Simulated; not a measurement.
An input (plane waves, PAW) for LaTiO3 (perovskite structure) that has something wrong with it:

```yaml
crystal:
  lattice:
    - [3.9536481905, 0.0, 0.0]
    - [0.0, 3.9536481905, 0.0]
    - [0.0, 0.0, 3.9536481905]
  atoms:
    - { symbol: la, position: [0.0, 0.0, 0.0] }
    - { symbol: Ti, position: [0.5, 0.5, 0.5], spin: 1.0, spin_axis: [0.0, 0.0, 1.0] }
    - { symbol: O, position: [0.0, 0.5, 0.5] }
    - { symbol: O, position: [0.5, 0.5, 0.0] }
    - { symbol: O, position: [0.5, 0.0, 0.5] }
basis:
  ecutwfc: 420
  ecutrho_ratio: 4
kpoints:
  mp_grid: { grid: [8, 8, 8] }
hamiltonian:
  xc: pbe
scf:
  occupations: { method: gaussian, width: 0.05 }
  max_iter: 60
output:
  forces: true
  stress: true
magnetization:
  noncollinear: true
  spin_orbit: true
```

Launched as:
```sh
dft run input.yaml --threads 4 --pin off --max-ram 8192MiB --backend cpu --events-out ev --progress --plain --runs-dir out
```

**Question.** What is wrong with it?

**Answer.** An unknown element. Against the sound input: crystal.atoms[0].symbol: "La" → "la" (the cap on iterations is only a precaution).

What the program printed:

```
Error: YAML parse error: error: line 7 column 17: `la` is not an element symbol (H … Og, case-exact)
```

The input was refused before any iteration. It ran for 0.02 s on 4 threads of Intel(R) Xeon(R) Platinum 8488C (Sapphire Rapids) (shared host), peak memory 0.029 GiB. The run before the change (PBE with spin–orbit coupling, 420 eV, 8×8×8 mesh) gave:

| run | P (GPa) | gap on the mesh (eV) | cell moment (μB) | largest force component (eV/Å) |
| --- | --- | --- | --- | --- |
| sound | 0.0 | metal | 0.00 | 0.000 |

The two runs also differ in their start: the sound one had the moments 0.00, 0.05, 0.00, 0.00, 0.00 μB typed, and went on from the state of an earlier run.

The start was a prototype's sites filled with these elements; the Crystallography Open Database holds the compound in this structure. The ideal cubic cell shuts out tilts of the octahedra, which such structures often take.

Of that run: The starting moments died out; a magnetic state reached from other starts isn't excluded. No antiparallel order was tried, and in such compounds it can hold moments and open a gap where a parallel start collapses.
